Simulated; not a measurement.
Structure types of BP at a series of pressures

All-electron LAPW under PBE, scalar-relativistic, energies extrapolated to zero smearing, no spin–orbit coupling; spin polarisation is left out. At each pressure a set of structure types was relaxed with symmetry kept. The table gives H = E + pV above the lowest type of that row in meV/atom (up to 5 of noise); a dash means not tried or turned into another type. Real phases may be missing from the set. k spacings are near 0.17 to 0.21 Å⁻¹, smearing 0.05 to 0.1 eV.

Task: Among rocksalt, zincblende, wurtzite, CsCl, NiAs, distorted NiAs, which leads at 0.25, 14, 32, 63, 110, 180 GPa?

Result: zincblende at 0.25 GPa; zincblende at 14 GPa; zincblende at 32 GPa; zincblende at 63 GPa; zincblende at 110 GPa; rocksalt at 180 GPa.

```json
{"p (GPa)": "0.25", "V of the lowest (Å³/atom)": "11.74", "rocksalt": "1065", "zincblende": "0", "wurtzite": "11", "CsCl": "1842", "NiAs": "1190", "distorted NiAs": "–"}
{"p (GPa)": "14", "V of the lowest (Å³/atom)": "10.91", "rocksalt": "923", "zincblende": "0", "wurtzite": "11", "CsCl": "1692", "NiAs": "1071", "distorted NiAs": "–"}
{"p (GPa)": "32", "V of the lowest (Å³/atom)": "10.13", "rocksalt": "756", "zincblende": "0", "wurtzite": "11", "CsCl": "1499", "NiAs": "925", "distorted NiAs": "–"}
{"p (GPa)": "63", "V of the lowest (Å³/atom)": "9.19", "rocksalt": "487", "zincblende": "0", "wurtzite": "12", "CsCl": "1184", "NiAs": "695", "distorted NiAs": "–"}
{"p (GPa)": "110", "V of the lowest (Å³/atom)": "8.25", "rocksalt": "121", "zincblende": "0", "wurtzite": "13", "CsCl": "749", "NiAs": "379", "distorted NiAs": "–"}
{"p (GPa)": "180", "V of the lowest (Å³/atom)": "6.28", "rocksalt": "0", "zincblende": "369", "wurtzite": "382", "CsCl": "535", "NiAs": "–", "distorted NiAs": "317"}
```

Run times: 30 timed runs behind this (inputs of 2 to 4 atoms) took 8.4 to 73 s of wall time each (median 18 s), on one thread of various Arm Neoverse and Intel Xeon processors. Launch command: `dft run input.yaml --threads 1 --pin off --max-ram 3584MiB --backend cpu --events-out ev --progress --plain --runs-dir out`. The hosts were shared, and the program was a development build.
